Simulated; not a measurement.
Theory: DFT PBE, scalar-relativistic, plane waves, PAW. Settings: cutoff 420 eV, Γ-centred meshes spaced at most about 0.3 Å⁻¹, and about 0.25 Å⁻¹ or finer for metals (2π included), Gaussian smearing. Spin is collinear in cells that carry moments; the others ran without spin or lost their moments.

Each guess is relaxed in cell and atoms at zero pressure, on a coarse mesh first where it starts far from rest and then on a converged one. The steps can't lower the symmetry of the start, but it can rise. Energies are static (0 K, no zero-point motion).

Two unrelaxed guesses for Lu₃TiN:

A. (collinear spin from parallel moments)

```yaml
crystal:
  lattice:
    - [5.03433, 0.00000, 0.00000]
    - [-2.51716, 4.35985, 0.00000]
    - [0.00000, 0.00000, 5.05636]
  atoms:
    - { symbol: Lu, position: [0.50000, 0.00000, 0.00000] }
    - { symbol: Lu, position: [0.00000, 0.50000, 0.00000] }
    - { symbol: Lu, position: [0.50000, 0.50000, 0.00000] }
    - { symbol: Ti, position: [0.00000, 0.00000, 0.50000] }
    - { symbol: N, position: [0.00000, 0.00000, 0.00000] }
```

B. (collinear spin from parallel moments)

```yaml
crystal:
  lattice:
    - [4.58930, 0.00000, 0.00000]
    - [0.00000, 4.58930, 0.00000]
    - [0.00000, 0.00000, 4.58930]
  atoms:
    - { symbol: Lu, position: [0.50000, 0.00000, 0.50000] }
    - { symbol: Lu, position: [0.50000, 0.50000, 0.00000] }
    - { symbol: Lu, position: [0.00000, 0.50000, 0.50000] }
    - { symbol: Ti, position: [0.00000, 0.00000, 0.00000] }
    - { symbol: N, position: [0.50000, 0.50000, 0.50000] }
```

Question: Where do they end, and which end is lower?

Answer: B ends lower, by 0.64 eV/atom. A: P6/mmm at 22.2 Å³/atom → P6/mmm at 23.6 Å³/atom; B: Pm-3m at 19.3 Å³/atom → Pm-3m (antiperovskite type) at 21.0 Å³/atom. Counting Lu or Ti atoms around N (for each partner element, those within 1.25 times its shortest distance or 1.15 times the sum of covalent radii, where it is the nearest in units of that sum or under 1.3; a plus sign parts groups by distance over the sum of covalent radii), the end of A has N 2+6 and the end of B has N 6. End of A. Conventional cell: a = 6.051 Å, c = 3.727 Å. Lu is surrounded by 2 N at 3.03 Å, 4 Lu at 3.03 Å, 4 Ti at 3.55 Å and 2 Lu at 3.73 Å; Ti has 2 N at 1.86 Å and 12 Lu at 3.55 Å; N has 2 Ti at 1.86 Å and 6 Lu at 3.03 Å. End of B. Conventional cell: a = 4.720 Å. Lu has 2 N at 2.36 Å, 4 Ti at 3.34 Å and 8 Lu at 3.34 Å; around Ti lie 12 Lu at 3.34 Å; N is surrounded by 6 Lu at 2.36 Å.

Ends held by symmetry can be saddle points. The magnetic state reached may not be the lowest. Some candidate types were left out of the draw beforehand, so a known form may be missing.
